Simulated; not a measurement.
Theory: DFT PBE, scalar-relativistic, plane waves, PAW. All cells share a 420 eV cutoff and Γ-centred k meshes spaced at most about 0.3 Å⁻¹ (about 0.25 or finer for metals, 2π included). Spin is collinear in cells that carry moments; the others ran without spin or lost their moments.

Each guess is relaxed in cell and atoms at zero pressure, on a coarse mesh first where it starts far from rest and then on a converged one. The steps can't lower the symmetry of the start, but it can rise. Energies are static (0 K, no zero-point motion).

Two unrelaxed guesses for Mg3NiSe4:

A. (collinear spin from parallel moments)

Space group P4/mmm (No. 123). a = 3.948 Å, b = 3.948 Å, c = 11.167 Å, α = 90.00°, β = 90.00°, γ = 90.00°
```csv
atom,site,symmetry,x,y,z
Mg,1a,4/mmm,0.0000,0.0000,0.0000
Mg,2h,4mm,0.5000,0.5000,0.2500
Ni,1b,4/mmm,0.0000,0.0000,0.5000
Se,2g,4mm,0.0000,0.0000,0.2500
Se,1d,4/mmm,0.5000,0.5000,0.5000
Se,1c,4/mmm,0.5000,0.5000,0.0000
```

B. (collinear spin from parallel moments)

Space group Cmmm (No. 65). a = 7.896 Å, b = 11.167 Å, c = 3.948 Å, α = 90.00°, β = 90.00°, γ = 90.00°
```csv
atom,site,symmetry,x,y,z
Mg,4e,..2/m,0.2500,0.2500,0.0000
Mg,2c,mmm,0.5000,0.0000,0.5000
Ni,2d,mmm,0.0000,0.0000,0.5000
Se,4g,2mm,0.7500,0.0000,0.0000
Se,4j,m2m,0.5000,0.7500,0.5000
```

Question: Where do they end, and which end is lower?

Answer: A ends lower, by 13 meV/atom. A: P4/mmm at 21.8 Å³/atom → P4/mmm at 19.5 Å³/atom; B: Cmmm at 21.8 Å³/atom → Cmmm at 19.8 Å³/atom. Counting Se atoms around Mg and Ni (those within 1.25 times the shortest such distance or 1.15 times the sum of covalent radii; a plus sign parts nearer from farther groups), the end of A has Mg 6, Ni 2+4 and the end of B has Mg 6, Ni 6. End of A. Conventional cell: a = 3.828 Å, c = 10.668 Å. Mg on a site of symmetry 4/mmm is surrounded by 6 Se at 2.71–2.85 Å; Ni is surrounded by 2 Se at 2.48 Å and 4 Se at 2.71 Å; Se on a site of symmetry 4mm has 1 Ni at 2.48 Å and 5 Mg at 2.71–2.85 Å; 3 more sites not described. End of B. Conventional cell: a = 7.653 Å, b = 10.825 Å, c = 3.825 Å. Mg on a site of symmetry 2/m is surrounded by 6 Se at 2.71 Å; around Ni lie 6 Se at 2.61–2.65 Å; around Se on a site of symmetry 2mm lie 2 Ni at 2.61 Å and 4 Mg at 2.71–2.80 Å; 2 more sites not described.

Ends held by symmetry can be saddle points. Neither end is the lowest form computed: that has Mg and Ni ordered on nickel arsenide sites, space group P-3m1 (No. 164) and lies 17 meV/atom below the better end. For metals, differences of a few meV/atom aren't resolved. No Hubbard U is applied to the 3d shell of Ni. The magnetic state reached may not be the lowest. Some candidate types were left out of the draw beforehand, so a known form may be missing.
